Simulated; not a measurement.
## MoS2 at a changed volume: Electric field gradients

The cell is a COD entry, relaxed with PBE at fixed cell and then changed (volume scaled by 1.02, ions relaxed).

```yaml
crystal:
  lattice:
    - [1.59197, 0.91913, 6.16389]
    - [-1.59197, 0.91913, 6.16389]
    - [0.00000, -1.83825, 6.16389]
  atoms:
    - { symbol: Mo, position: [0.00000, 0.00000, 0.00000] }
    - { symbol: S, position: [0.24916, 0.24916, 0.24916] }
    - { symbol: S, position: [0.41755, 0.41755, 0.41755] }
```

Sites (sets of like atoms) are named by element and the number of their first atom in this list.

The numbers come from a DFT calculation (PBE, plane waves and PAW, scalar-relativistic, collinear spin, 420 eV cutoff, Γ-centred 16×16×16 k-points, Fermi–Dirac smearing 0.02 eV). Start moments as typed (μB): 2 on each Mo, none on the rest.

Conventions: |V_zz| ≥ |V_yy| ≥ |V_xx|, η = (V_xx − V_yy)/V_zz, C_Q = eQV_zz/h. Directions are in the Cartesian axes of the cell vectors above, for the atom listed; none is given where the gradient is under 0.02 or η is above 0.95.

```csv
site,first atom,first shell,V_zz (10²¹ V/m²),η,"direction of V_zz (x, y, z)"
Mo,1,6 S at 2.41 Å,-7.65,0.00,0.00 0.00 1.00
S2,2,3 Mo at 2.41 Å,-5.45,0.00,0.00 0.00 1.00
S3,3,3 Mo at 2.41 Å,-5.29,0.00,0.00 0.00 1.00
```

An axis of threefold or higher order runs through Mo, S2 and S3, so V_zz lies along it and η is zero.

Without spin–orbit coupling (the program notes it for Mo) the gradients can shift by some per cent, and by up to a factor of two, as the program warns. The start moments die out, and the run ends without spin.

The relaxation (4 steps) took 3.7 min of wall time (3.7 min of CPU time) and 1.2 GiB at its peak, on 1 thread of Intel Xeon Platinum 8488C (Sapphire Rapids) (x86_64; 16 cores open to the job, memory cap 3.0 GiB, no GPU), a shared host with a load of 0.4 a core.
